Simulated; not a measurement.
Level of theory: DFT PBE, scalar-relativistic, plane waves, PAW, and for the lanthanide a 4f-in-core norm-conserving potential. Settings: cutoff 630 eV, Γ-centred meshes spaced at most about 0.3 Å⁻¹, and about 0.25 Å⁻¹ or finer for metals (2π included), Gaussian smearing. No spin polarisation.

Each guess is relaxed in cell and atoms at zero pressure, on a coarse mesh first where it starts far from rest and then on a converged one. The steps can't lower the symmetry of the start, but it can rise. Energies are static (0 K, no zero-point motion).

Two unrelaxed guesses for Dy3I2:

A.

Space group P4/mmm (No. 123). a = 5.246 Å, b = 5.246 Å, c = 7.173 Å, α = 90.00°, β = 90.00°, γ = 90.00°
| atom | site | symmetry | x | y | z |
| --- | --- | --- | --- | --- | --- |
| Dy | 2h | 4mm | 0.5000 | 0.5000 | 0.6508 |
| Dy | 1c | 4/mmm | 0.5000 | 0.5000 | 0.0000 |
| I | 1b | 4/mmm | 0.0000 | 0.0000 | 0.5000 |
| I | 1a | 4/mmm | 0.0000 | 0.0000 | 0.0000 |

B.

Space group R32:H (No. 155). a = 7.445 Å, b = 7.445 Å, c = 9.244 Å, α = 90.00°, β = 90.00°, γ = 120.00°
```csv
atom,site,symmetry,x,y,z
Dy,9e,.2,0.3333,0.4137,0.1667
I,6c,3.,0.3333,0.6667,0.9217
```

Task: Where do they end, and which end is lower?

Result: B ends lower, by 0.35 eV/atom. A: P4/mmm at 39.5 Å³/atom → P4/mmm at 34.5 Å³/atom; B: R32 at 29.6 Å³/atom → R32 at 32.8 Å³/atom. Counting I atoms around Dy (those within 1.25 times the shortest such distance or 1.15 times the sum of covalent radii, 1.27 where that leaves under three), the end of A and the end of B both have Dy 4. End of A. Conventional cell: a = 4.153 Å, c = 10.014 Å. Around Dy on a site of symmetry 4mm lie 2 Dy at 3.33–3.36 Å and 4 I at 3.38 Å; Dy on a site of symmetry 4/mmm is surrounded by 4 I at 2.94 Å and 2 Dy at 3.33 Å; I on its first site is surrounded by 8 Dy at 3.38 Å; 1 more site not described. End of B. Conventional cell: a = 6.368 Å, c = 14.022 Å. Around Dy lie 4 I at 3.16–3.17 Å and 6 Dy at 3.62–3.80 Å; I is surrounded by 6 Dy at 3.16–3.17 Å and 3 I at 3.68 Å.

Ends held by symmetry can be saddle points. These runs have no spin–orbit coupling, which can matter for I. In R32, P4/mmm an odd number of valence electrons (the lanthanide is held trivalent, its 4f shell in the core) allows no gap without spin; another valence of the lanthanide, a larger cell or a magnetic state could open one.

The lanthanide is trivalent by construction, without f bands, f moments or other valences.
